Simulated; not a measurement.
CdO (wurtzite), relaxed with r2SCAN, was run in a plane-wave code under altered settings. All numbers are computed, without spin polarisation but where a row says otherwise.

```
CELL_PARAMETERS angstrom
3.65007 0.00000 0.00000
-1.82503 3.16105 0.00000
0.00000 0.00000 5.63499
ATOMIC_POSITIONS crystal
Cd 0.33333 0.66667 0.99052
Cd 0.66667 0.33333 0.49052
O 0.33333 0.66667 0.38448
O 0.66667 0.33333 0.88448
```

The base run's other keys:
```yaml
kpoints:
  mp_grid: { grid: [6, 6, 2] }
hamiltonian:
  xc: hse06
scf:
  occupations: { method: fermi_dirac, width: 0.02 }
  n_extra_bands: 5
```

It takes 17 iterations with 1255 plane waves at 420 eV and 14 k points, and leaves a mean stress of +0.13 GPa. The gap over this mesh is 1.115 eV. It ran on 4 threads of Intel(R) Xeon(R) 6975P-C (Granite Rapids), with other jobs on the host.

Outcomes, with energy and stress as changes against the base:
```
                                     setting    outcome  ΔF (meV/atom)  Δ mean stress (GPa)  gap on the mesh (eV)  iterations  wall time
    PBE hybrid, exx coeff 1.0, omega 0.1 1/Å  converged              –                 -8.5                 7.448          38       14 s
PBE hybrid, exx coeff 0.35, omega 0.2078 1/Å  converged              –                 -1.3                 1.696          22       11 s
    PBE hybrid, exx coeff 1.5, omega 0.1 1/Å    refused              –                    –                     –           –     0.03 s
           scf.mixing.preconditioner: kerker  converged            0.0                  0.0                 1.115          21      9.4 s
```
A dash marks a value that wasn't obtained or can't be compared. Stress is positive in compression. The base took 9.2 s. The base's mesh is coarse for a hybrid, so its own values aren't converged.

- PBE hybrid, exx coeff 1.0, omega 0.1 1/Å. That is 100 % exact exchange, screened with ω = 0.1 1/Å, against HSE06's 25 % screened at 0.208 1/Å. The mean stress moves by -8.5 GPa and the gap on the mesh by +6.332 eV (to 7.448). Totals of different functionals aren't comparable. The program warns that on this mesh the truncation of the exchange isn't bounded, so part of the change can be an error of the mesh.
- PBE hybrid, exx coeff 0.35, omega 0.2078 1/Å. That is 35 % exact exchange, screened with ω = 0.2078 1/Å, against HSE06's 25 % screened at 0.208 1/Å. The mean stress moves by -1.3 GPa and the gap on the mesh by +0.581 eV (to 1.696). Totals of different functionals aren't comparable.
- PBE hybrid, exx coeff 1.5, omega 0.1 1/Å. The program doesn't start. Error: invalid value for `hamiltonian.xc.exx.coeff`: must be finite and in (0, 1]; got 1.5

Within 1 meV an atom, 0.1 GPa and 0.005 eV of the base stay: scf.mixing.preconditioner: kerker.

The runs are scalar-relativistic, without spin-orbit coupling.

The program warns that its thresholds are loose for a hybrid's stress.

The meshes of the hybrids are coarse, so their gaps aren't converged to the digits shown.
